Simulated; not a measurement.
**Mg started on a Hf site in monoclinic HfO2, 96 atoms, charge −1 (first site at 0.639, 0.521, 0.604 in fractions of the cell)**

All numbers come from an electronic-structure code (PAW, plane waves, no spin–orbit coupling) at the single k point (¼, ¼, ¼) without its symmetry partners. The atoms were relaxed with PBEsol in a fixed cell; other functionals are single points on those atoms unless said otherwise. The valence top and gap of the host come from its small cell on a dense mesh, with the band extrema sought between the mesh points, lined up by the mean potential, PBEsol gap 3.97 eV, r²SCAN gap 4.58 eV. The charge correction uses an assumed dielectric constant of 18.

Relaxed structure:

```
Hf Mg O
1.0
    10.19203    0.00000   -0.02812
     0.00000   10.35305    0.00000
    -1.73065    0.00000   10.39827
Hf Mg O
31 1 64
Direct
  0.13855 0.02172 0.10449
  0.13709 0.02025 0.60494
  0.13853 0.52148 0.10440
  0.13860 0.52111 0.60403
  0.63994 0.02175 0.10358
  0.64060 0.02104 0.60480
  0.63969 0.52125 0.10484
  0.36140 0.27093 0.14644
  0.36135 0.27250 0.64517
  0.36135 0.77134 0.14677
  0.36431 0.76872 0.64691
  0.86218 0.27288 0.14656
  0.85919 0.27451 0.64621
  0.86077 0.77135 0.14576
  0.85816 0.76558 0.64504
  0.36412 0.47868 0.39865
  0.36076 0.47828 0.89608
  0.36059 0.97869 0.39648
  0.36217 0.97846 0.89566
  0.85844 0.47972 0.39928
  0.86028 0.47969 0.89322
  0.86158 0.97718 0.39688
  0.86189 0.97752 0.89534
  0.13750 0.22923 0.35497
  0.13818 0.22808 0.85354
  0.13833 0.72751 0.35472
  0.13835 0.72892 0.85388
  0.64127 0.22859 0.35580
  0.64145 0.23188 0.85306
  0.63974 0.72602 0.35718
  0.64060 0.72563 0.85127
  0.63491 0.51451 0.59937
  0.03558 0.16854 0.17092
  0.03479 0.16751 0.67120
  0.03499 0.66836 0.17040
  0.03679 0.66862 0.67085
  0.53543 0.16720 0.17086
  0.53496 0.16672 0.67139
  0.53510 0.66818 0.17048
  0.53561 0.66615 0.67212
  0.46531 0.41744 0.07964
  0.46227 0.41424 0.57717
  0.46608 0.91749 0.07923
  0.46623 0.91675 0.57919
  0.96499 0.41847 0.07914
  0.96605 0.41843 0.58037
  0.96483 0.91850 0.07977
  0.96413 0.91613 0.57911
  0.46626 0.33192 0.32892
  0.46516 0.33220 0.82969
  0.46550 0.83395 0.32911
  0.46635 0.83279 0.82937
  0.96411 0.33186 0.32957
  0.96766 0.33350 0.82920
  0.96468 0.83116 0.32899
  0.96679 0.83351 0.82934
  0.03544 0.08065 0.42077
  0.03558 0.08199 0.92168
  0.03571 0.58104 0.42072
  0.03759 0.58109 0.92088
  0.53430 0.08345 0.42216
  0.53560 0.08294 0.92061
  0.53153 0.58450 0.41617
  0.53423 0.58245 0.92153
  0.22450 0.37873 0.24034
  0.22423 0.37900 0.74058
  0.22354 0.87953 0.24016
  0.22479 0.87840 0.74034
  0.72303 0.37909 0.24010
  0.72698 0.37749 0.74333
  0.72407 0.87934 0.23977
  0.72356 0.87910 0.73964
  0.27683 0.12866 0.01087
  0.27593 0.12840 0.51073
  0.27744 0.62901 0.01071
  0.27605 0.62855 0.51027
  0.77699 0.13029 0.00989
  0.77689 0.12681 0.51093
  0.77576 0.62831 0.01129
  0.77981 0.62995 0.50688
  0.27650 0.12118 0.26072
  0.27593 0.11977 0.76103
  0.27548 0.62174 0.26006
  0.27718 0.62056 0.76076
  0.77697 0.12090 0.26050
  0.77705 0.12004 0.76026
  0.77590 0.62070 0.25915
  0.78497 0.62675 0.76672
  0.22038 0.37014 0.49012
  0.22452 0.37041 0.99056
  0.22448 0.87025 0.48990
  0.22460 0.87101 0.99070
  0.72706 0.36649 0.48899
  0.72355 0.37211 0.99148
  0.72215 0.87117 0.49033
  0.72459 0.87075 0.98945
```

Chemical potentials μ are those of reference phases of the elements at zero temperature by the same functional (the usual solids, diamond for C, grey Sn, and the molecules H2, N2, O2, F2, Cl2, Br2 and S8).

```tsv
functional	E(defect) − E(host) − Σ nμ + q·E_VBM (eV)	monopole (eV)	alignment (eV)	formation energy at E_F = VBM (eV)	moment (μB)	wall time, shared host
PBEsol	7.20	0.11	0.27	7.58	1.0	14 s on NVIDIA GB200 (relaxation)
```

Problem. Estimate the formation energy and moment that r²SCAN gives on these atoms.

Solution. 8.26 eV at E_F = VBM (7.88 eV before the monopole term 0.11 eV and the alignment 0.27 eV), moment 1.0 μB.

r²SCAN one-electron levels near the gap (the ten most localised at most), from the host's valence top, not corrected for the charge's images:

```tsv
level (eV)	spin	filling	atoms sharing it	element of the atom with most weight
-0.25	up	1.00	22.7	O
-0.24	down	1.00	22.7	O
-0.13	down	1.00	20.3	O
-0.13	up	1.00	21.3	O
0.05	down	0.00	12.1	O
4.76	up	0.00	52.3	spread
4.76	down	0.00	52.4	spread
4.83	up	0.00	55.9	spread
4.84	down	0.00	56.3	spread
```

The charge may sit partly in a band of the host, at the cell's one k point and not at the band edge; then the formation energy is too high and the charge correction doesn't apply as it stands.

PBEsol tends to spread a hole over several anions where a hybrid would trap it on one, and single points on PBEsol atoms lack that distortion.

All elements are taken at their own reference at once; growth conditions shift these energies, within the limits that competing phases set.

One k point and a cell of this size can leave errors of several tenths of an eV in such numbers.
